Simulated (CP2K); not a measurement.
Settings test, CP2K on MgO

Simulated with CP2K 2026.2. This is a test of settings. The cell was built from a prototype and was relaxed with r2SCAN in plane waves (unnamed code). Not every such cell is a known phase. All runs are without spin polarisation.

Space group P6_3/mmc (No. 194), hexagonal; conventional cell a = 2.923 Å, c = 5.092 Å, 9.42 Å³ an atom. Mg is surrounded by 6 O at 2.11 Å; O is surrounded by 6 Mg at 2.11 Å.

The base run uses PBE in the DZVP-MOLOPT-SR basis.

```
&GLOBAL
 PROJECT run
 RUN_TYPE ENERGY_FORCE
 PRINT_LEVEL LOW
&END GLOBAL
&FORCE_EVAL
 METHOD QS
 STRESS_TENSOR ANALYTICAL
 &DFT
  BASIS_SET_FILE_NAME BASIS_MOLOPT
  POTENTIAL_FILE_NAME GTH_POTENTIALS
  &QS
   EXTRAPOLATION USE_GUESS
  &END QS
  &MGRID
   CUTOFF 700
   REL_CUTOFF 50
  &END MGRID
  &XC
   &XC_FUNCTIONAL PBE
   &END XC_FUNCTIONAL
  &END XC
  &KPOINTS
   SCHEME MONKHORST-PACK 5 5 5
   SYMMETRY F
   FULL_GRID F
  &END KPOINTS
  &SCF
   ADDED_MOS 10
   EPS_SCF 1e-6
   MAX_SCF 80
   &DIAGONALIZATION
   &END DIAGONALIZATION
   &MIXING
    METHOD BROYDEN_MIXING
    ALPHA 0.3
   &END MIXING
   &SMEAR
    METHOD FERMI_DIRAC
    ELECTRONIC_TEMPERATURE [K] 232
   &END SMEAR
   &PRINT
    &ITERATION_INFO
    &END ITERATION_INFO
   &END PRINT
  &END SCF
  &PRINT
   &BAND_STRUCTURE
    FILE_NAME bands.bs
    ADDED_MOS 6
    &KPOINT_SET
     UNITS B_VECTOR
     SPECIAL_POINT 0.00000000 0.00000000 0.00000000
     NPOINTS 0
    &END KPOINT_SET
    &KPOINT_SET
     UNITS B_VECTOR
     SPECIAL_POINT 0.50000000 0.00000000 0.00000000
     NPOINTS 0
    &END KPOINT_SET
    &KPOINT_SET
     UNITS B_VECTOR
     SPECIAL_POINT 0.33333333 0.33333333 0.00000000
     NPOINTS 0
    &END KPOINT_SET
    &KPOINT_SET
     UNITS B_VECTOR
     SPECIAL_POINT 0.00000000 0.00000000 0.50000000
     NPOINTS 0
    &END KPOINT_SET
    &KPOINT_SET
     UNITS B_VECTOR
     SPECIAL_POINT 0.50000000 0.00000000 0.50000000
     NPOINTS 0
    &END KPOINT_SET
    &KPOINT_SET
     UNITS B_VECTOR
     SPECIAL_POINT 0.33333333 0.33333333 0.50000000
     NPOINTS 0
    &END KPOINT_SET
   &END BAND_STRUCTURE
  &END PRINT
 &END DFT
 &SUBSYS
  &CELL
   A 2.92305530 0.00000000 0.00000000
   B -1.46152765 2.53144014 0.00000000
   C 0.00000000 0.00000000 5.09210165
  &END CELL
  &COORD
   SCALED
   Mg 0.00000000 -0.00000000 0.00000000
   Mg 0.00000000 -0.00000000 0.50000000
   O 0.33333333 0.66666667 0.25000000
   O 0.66666667 0.33333333 0.75000000
  &END COORD
  &KIND Mg
   BASIS_SET DZVP-MOLOPT-SR-GTH
   POTENTIAL GTH-PBE
  &END KIND
  &KIND O
   BASIS_SET DZVP-MOLOPT-SR-GTH
   POTENTIAL GTH-PBE
  &END KIND
 &END SUBSYS
 &PRINT
  &STRESS_TENSOR
  &END STRESS_TENSOR
  &FORCES
  &END FORCES
 &END PRINT
&END FORCE_EVAL
```

Command: `cp2k.psmp -i run.inp`. It took 11 s on 2 threads of Arm Neoverse V2, on a shared host, peak memory 0.28 GiB.

It converged with a gap of 4.31 eV and a pressure of 9.49 GPa (positive in compression). Pressures on CP2K's grid carry noise of some tenths of a GPa.

Each further run moved one setting: REL_CUTOFF (grid cutoff relative to the Gaussians, in Ry); XC_FUNCTIONAL (functional, with the PBE potentials kept); EPS_SCF (SCF threshold); ELECTRONIC_TEMPERATURE (smearing temperature in K); CUTOFF (density grid cutoff in Ry). Changes are from the base run, which isn't itself converged in every setting; energies of another Hamiltonian, functional, basis or charge aren't compared, and those at a high electronic temperature are mostly its entropy term. CP2K's gap is over the listed points.

```csv
setting,how it ended,gap change (eV),energy change (meV/atom),pressure change (GPa),time (s)
REL_CUTOFF = 30,converged,0.00,-4.0,0.41,9.3
XC_FUNCTIONAL = BLYP,converged,0.14,–,-0.43,11
EPS_SCF = 1e-9,converged,0.00,0.0,0.00,17
ELECTRONIC_TEMPERATURE = 50,converged,0.00,0.0,0.00,11
CUTOFF = 280,converged,-0.05,464.3,-36.09,9.6
CUTOFF = 60 (poor on purpose),converged,-6.34,330496.3,-12764.67,9.8
```

EPS_SCF = 1e-9 changes nothing that matters here. ELECTRONIC_TEMPERATURE = 50 changes nothing that matters here.
